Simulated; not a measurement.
The calculation used an electronic-structure code, DFT PBE, scalar-relativistic, plane waves, PAW. Settings: cutoff 420 eV, Γ-centred meshes spaced at most about 0.3 Å⁻¹, and about 0.25 Å⁻¹ or finer for metals (2π included), Gaussian smearing. No spin polarisation.

Each guess is relaxed in cell and atoms at zero pressure, on a coarse mesh first where it starts far from rest and then on a converged one. The steps can't lower the symmetry of the start, but it can rise. Energies are static (0 K, no zero-point motion).

Two unrelaxed guesses for Hf2TaN3:

A.

Space group P4mm (No. 99). a = 3.285 Å, b = 3.285 Å, c = 8.009 Å, α = 90.00°, β = 90.00°, γ = 90.00°
| atom | site | symmetry | x | y | z |
| --- | --- | --- | --- | --- | --- |
| Hf | 1a | 4mm | 0.0000 | 0.0000 | 0.0095 |
| Hf | 1b | 4mm | 0.5000 | 0.5000 | 0.4938 |
| Ta | 1b | 4mm | 0.5000 | 0.5000 | 0.1658 |
| N | 1a | 4mm | 0.0000 | 0.0000 | 0.6710 |
| N | 1a | 4mm | 0.0000 | 0.0000 | 0.3258 |
| N | 1b | 4mm | 0.5000 | 0.5000 | 0.8342 |

B.

Space group P6/mmm (No. 191). a = 4.493 Å, b = 4.493 Å, c = 4.921 Å, α = 90.00°, β = 90.00°, γ = 120.00°
```csv
atom,site,symmetry,x,y,z
Hf,2d,-6m2,0.3333,0.6667,0.5000
Ta,1a,6/mmm,0.0000,0.0000,0.0000
N,2c,-6m2,0.3333,0.6667,0.0000
N,1b,6/mmm,0.0000,0.0000,0.5000
```

Question: Do they relax into the same structure? If not, which is lower?

Answer: No. A ends lower, by 1.30 eV/atom. A: P4mm at 14.4 Å³/atom → P4mm at 12.8 Å³/atom; B: P6/mmm at 14.3 Å³/atom → P6/mmm at 13.0 Å³/atom. Counting N atoms around Hf and Ta (those within 1.25 times the shortest such distance or 1.15 times the sum of covalent radii, 1.27 where that leaves under three; a plus sign parts nearer from farther groups; a slash parts the counts of unlike sites), the end of A has Hf 5/6, Ta 4+1 and the end of B has Hf 2+3, Ta 2+6. End of A. Conventional cell: a = 3.094 Å, c = 8.015 Å. Hf on its first site has 6 N at 2.20–2.32 Å, 4 Hf at 3.09 Å and 4 Ta at 3.19 Å; Ta has 4 N at 2.19 Å, 1 N at 2.52 Å, 4 Ta at 3.09 Å and 5 Hf at 3.15–3.19 Å; around N on its first site lie 5 Hf at 2.20–2.30 Å; 3 more sites not described. End of B. Conventional cell: a = 4.631 Å, c = 4.191 Å. Hf is surrounded by 2 N at 2.10 Å, 3 Hf at 2.67 Å, 3 N at 2.67 Å, 6 N at 3.40 Å and 6 Ta at 3.40 Å; around Ta lie 2 N at 2.10 Å, 6 N at 2.67 Å and 12 Hf at 3.40 Å; N on a site of symmetry -6m2 has 2 Hf at 2.10 Å; 1 more site not described.

Ends held by symmetry can be saddle points. These runs have no spin–orbit coupling, which can matter for Hf and Ta.
